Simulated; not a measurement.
input.yaml

```yaml
crystal:
  lattice:
    - [-3.5450608672, 3.5453876224, 1.9171885108]
    - [3.5453876224, -3.5450608672, 1.9171885108]
    - [3.5472646414, 3.5472646414, -1.9165900579]
  atoms:
    - { symbol: Ca, position: [0.9999846794, 1.53206e-05, 1.0] }
    - { symbol: Ca, position: [0.7500153206, 0.2499846794, 0.5] }
hamiltonian:
  xc: pbe
  pseudopotentials:
    kind: paw
    paw:
      Ca: "pseudopotentials/Ca.paw"
basis:
  ecutwfc: 420
  fft_grid_basis: typed
kpoints:
  mp_grid: { grid: [16, 16, 11], shift: [0, 0, 0] }
magnetization:
  spin_polarized: false
scf:
  occupations: { method: fermi_dirac, width: 0.1 }
output:
  stress: true
```

Terminal output

```
Engine: dft, x86_64-unknown-linux-gnu
Pseudopotentials: kind: paw
Pseudopotential: Ca, paw, valence charge 10, recommended cutoff 420 eV (normal) 
Functional definition: PBE
  parameter kappa = 0.804
  parameter beta = 0.06672455060314922
  exchange = pbe_x(kappa = kappa, mu = beta*pi^2/3)
  correlation = pbe_c(beta = beta)
Crystal: 2 atoms, lattice volume = 96.446 Å³
Basis set: ecut = 420 eV, 1875 PW (Γ)
Bands: 14, of which v1, the nominal top of the filled ones, is band 10 counted from 1 (9 counted from 0)
Symmetry: 4 space group operations
Space group: C2/c (ITA 15), of the structure as read, at distance tolerance 4.6e-5 Å
k-points: 753 of 2816
Non-local potential: Ca, projectors of the file, l = 0: 3, l = 1: 2, l = 2: 2
PAW form: soft (Blöchl's): semilocal exchange-correlation on the pseudo side does not see the compensation charge
PAW one-centre angular grid: Ca, 110 points (default); XC on 64 Gauss nodes
Initial density: superposition of atomic densities (neutral atoms: chi_scale 0, normalization atom), corrected by the library's trained network
Initial wavefunctions: pseudopotential atomic-orbital guess
Functional: x = pbe(κ = 0.804, μ = 0.2195149727645171), c = pbe(β = 0.06672455060314922)
SCF iter   1: F=—  HF=-3633.207855 eV  |F-HF|=—  |Δ(HF+E_count)|=         —  Δρ=1.67e-3  dr2=5.26e-3  ethr=1.77e-3  ⟨swp⟩=6.9  Hψ=67927  notcnv=0
SCF iter   2: F=—  HF=-3633.208378 eV  |F-HF|=—  |Δ(HF+E_count)|=   5.23e-4  Δρ=1.09e-3  dr2=2.39e-3  ethr=2.63e-5  ⟨swp⟩=1.3  Hψ=16865  notcnv=0
SCF iter   3: F=—  HF=-3633.208256 eV  |F-HF|=—  |Δ(HF+E_count)|=   1.22e-4  Δρ=2.24e-4  dr2=1.20e-4  ethr=1.19e-5  ⟨swp⟩=1.7  Hψ=11374  notcnv=0
SCF iter   4: F=—  HF=-3633.208244 eV  |F-HF|=—  |Δ(HF+E_count)|=   1.20e-5  Δρ=7.39e-5  dr2=3.98e-6  ethr=5.99e-7  ⟨swp⟩=2.2  Hψ=14184  notcnv=0
SCF iter   5: F=—  HF=-3633.208248 eV  |F-HF|=—  |Δ(HF+E_count)|=   3.63e-6  Δρ=1.04e-5  dr2=1.48e-7  ethr=1.99e-8  ⟨swp⟩=2.9  Hψ=17899  notcnv=0
SCF iter   6: F=-3633.208248 eV  HF=-3633.208248 eV  |F-HF|=3.44e-9  |Δ(HF+E_count)|=   5.81e-8  Δρ=3.27e-6  dr2=1.55e-8  ethr=5.00e-10  ⟨swp⟩=4.0  Hψ=34059  notcnv=0
SCF 1 converged in 6 iterations: F = -3633.208248 eV  dr2 = 1.55e-8
SCF converged after 6 iterations
Free energy (F): -3633.208248 eV
Harris-Foulkes:  -3633.208248 eV  (|F-HF|=3.44e-9)
Internal energy: -3633.111241 eV  (E = F + TS)
E sigma→0 (E₀):  -3633.159745 eV
Entropy (-TS):   -0.097007 eV (-48.503 meV/atom)
Fermi energy:    4.023540 eV
--- Per-component energies (eV) ---
  E_band       = -374.484332
  E_kinetic    = 549.240061
  E_local      = -1798.542415  (includes V_loc(G=0)·N_el)
  E_nonlocal   = 127.185291
  E_hartree    = 606.964671
  E_xc         = -270.804834
  E_vxc        = -337.453129  (∫ρ·V_xc dr)
  E_paw        = -1716.409443  (= ΣΔE_a)
  E_vpaw       = -128.846241  (= ΣTr[D̂ρ^β])
  E_aug_tail   = -0.000012  (compensation charges beyond the density's cutoff)
  E_ewald      = -1130.744560
  E_smearing   = -0.097007  (= −TS)
  E_closure    = 0.000000  (closes the sum)
  Σ components = -3633.208248   (vs F -3633.208248, Δ=0.00e0)
--- Stress (GPa, compression-positive) ---
       -1.156725       0.005460      -0.000492
        0.005460      -1.156725      -0.000492
       -0.000492      -0.000492      -1.391043
  P = ⅓ Tr σ = -1.2348 GPa (-12.348 kbar)
```

Time and hardware: the PBE equation of state behind this (2 atoms in its input) took 73 s of wall time on one thread (processor not recorded). The program was a development build.
